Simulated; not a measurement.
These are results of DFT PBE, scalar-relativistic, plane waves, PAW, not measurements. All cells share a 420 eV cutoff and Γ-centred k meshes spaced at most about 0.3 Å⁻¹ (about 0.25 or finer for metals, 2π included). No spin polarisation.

Each guess is relaxed in cell and atoms at zero pressure, on a coarse mesh first where it starts far from rest and then on a converged one. The steps can't lower the symmetry of the start, but it can rise. Energies are static (0 K, no zero-point motion).

Two unrelaxed guesses for SiPbS3:

A.

```cif
data_structure
_symmetry_space_group_name_H-M 'Cmmm'
_symmetry_Int_Tables_number 65
_cell_length_a 6.6090
_cell_length_b 6.6273
_cell_length_c 4.6827
_cell_angle_alpha 90.000
_cell_angle_beta 90.000
_cell_angle_gamma 90.000
_cell_volume 205.10
loop_
_atom_site_label
_atom_site_type_symbol
_atom_site_symmetry_multiplicity
_atom_site_Wyckoff_symbol
_atom_site_fract_x
_atom_site_fract_y
_atom_site_fract_z
_atom_site_occupancy
Si1 Si 2 a 0.00000 0.00000 0.00000 1
Pb1 Pb 2 c 0.50000 0.00000 0.50000 1
S1 S 2 d 0.00000 0.00000 0.50000 1
S2 S 4 e 0.25000 0.75000 0.00000 1
```

B.

```cif
data_structure
_symmetry_space_group_name_H-M 'Cmmm'
_symmetry_Int_Tables_number 65
_cell_length_a 3.7982
_cell_length_b 8.8816
_cell_length_c 7.6764
_cell_angle_alpha 90.000
_cell_angle_beta 90.000
_cell_angle_gamma 90.000
_cell_volume 258.96
loop_
_atom_site_label
_atom_site_type_symbol
_atom_site_symmetry_multiplicity
_atom_site_Wyckoff_symbol
_atom_site_fract_x
_atom_site_fract_y
_atom_site_fract_z
_atom_site_occupancy
Si1 Si 2 c 0.50000 0.00000 0.50000 1
Pb1 Pb 2 a 0.00000 0.00000 0.00000 1
S1 S 4 k 0.00000 0.00000 0.73350 1
S2 S 2 d 0.00000 0.00000 0.50000 1
```

Question: Do they relax into the same structure? If not, which is lower?

Answer: No. A ends lower, by 0.71 eV/atom. A: Cmmm at 20.5 Å³/atom → Pm-3m (cubic perovskite type) at 20.1 Å³/atom; B: Cmmm at 25.9 Å³/atom → P4/mmm at 24.8 Å³/atom. Counting S atoms around Pb and Si (those within 1.25 times the shortest such distance or 1.15 times the sum of covalent radii; the shortest distance is added where it is long for a bond), the end of A has Si 6, Pb 12 from 3.3 Å and the end of B has Si 4, Pb 2. The end of B holds S–S units of three or more atoms (shortest 2.23 Å); in the end of A the shortest S–S distance is 3.29 Å. End of A. Conventional cell: a = 4.651 Å. Around Si lie 6 S at 2.33 Å; Pb is surrounded by 12 S at 3.29 Å; around S lie 2 Si at 2.33 Å, 4 Pb at 3.29 Å and 8 S at 3.29 Å. End of B. Conventional cell: a = 3.517 Å, c = 10.031 Å. Around Si lie 4 S at 2.49 Å; Pb has 2 S at 2.78 Å and 4 Pb at 3.52 Å; S on a site of symmetry 4mm is surrounded by 1 S at 2.23 Å and 1 Pb at 2.78 Å; 1 more site not described.

Ends held by symmetry can be saddle points. Neither end is the lowest form computed: that has space group R3m (No. 160) and lies 100 meV/atom below the better end. These runs have no spin–orbit coupling, which can matter for Pb. Some types were kept out of the candidates beforehand, so the set may lack a known form.
